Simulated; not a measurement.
## CrPdN2 (R-3m) at 2 levels of theory

One geometry, relaxed with PBE; plane waves with PAW potentials, scalar-relativistic. Collinear spin, ending at 0.7 μB a primitive cell. Gaps are the least over mesh and band path; pressure is positive in compression.

```cif
data_structure
_symmetry_space_group_name_H-M 'P 1'
_symmetry_Int_Tables_number 1
_cell_length_a 6.4047
_cell_length_b 6.4047
_cell_length_c 6.4047
_cell_angle_alpha 25.050
_cell_angle_beta 25.050
_cell_angle_gamma 25.050
_cell_volume 41.44
loop_
_atom_site_label
_atom_site_type_symbol
_atom_site_fract_x
_atom_site_fract_y
_atom_site_fract_z
_atom_site_occupancy
Cr1 Cr 0.00000 0.00000 0.00000 1
Pd1 Pd 0.50000 0.50000 0.50000 1
N1 N 0.39332 0.39332 0.39332 1
N2 N 0.60668 0.60668 0.60668 1
```

```
level  cutoff (eV)    k mesh  gap (eV)  pressure (GPa)  largest moment (μB)
  PBE          420  12×12×12         0             0.0                 0.66
```

What comes out on the same cell with r2SCAN?

```csv
level,cutoff (eV),k mesh,gap (eV),pressure (GPa),largest moment (μB)
r2SCAN,500,12×12×12,0,-0.6,1.38
```

The state reached may not be the lowest one. Moments started parallel, and an antiferromagnetic order may lie lower.

It was reached by relaxing an invented guess, and it needn't be the stable form of this composition.

Timing: 4 of the runs behind this (inputs of 4 atoms) needed 34 s to 3 min of wall time each, on one thread of Arm Neoverse V2. Of these: PBE cell relaxation (2 runs), 34 s to 1.8 min each; r2SCAN single point, 3 min. Each time covers all that its run computed. The hosts were shared with other jobs. The program was a development build.
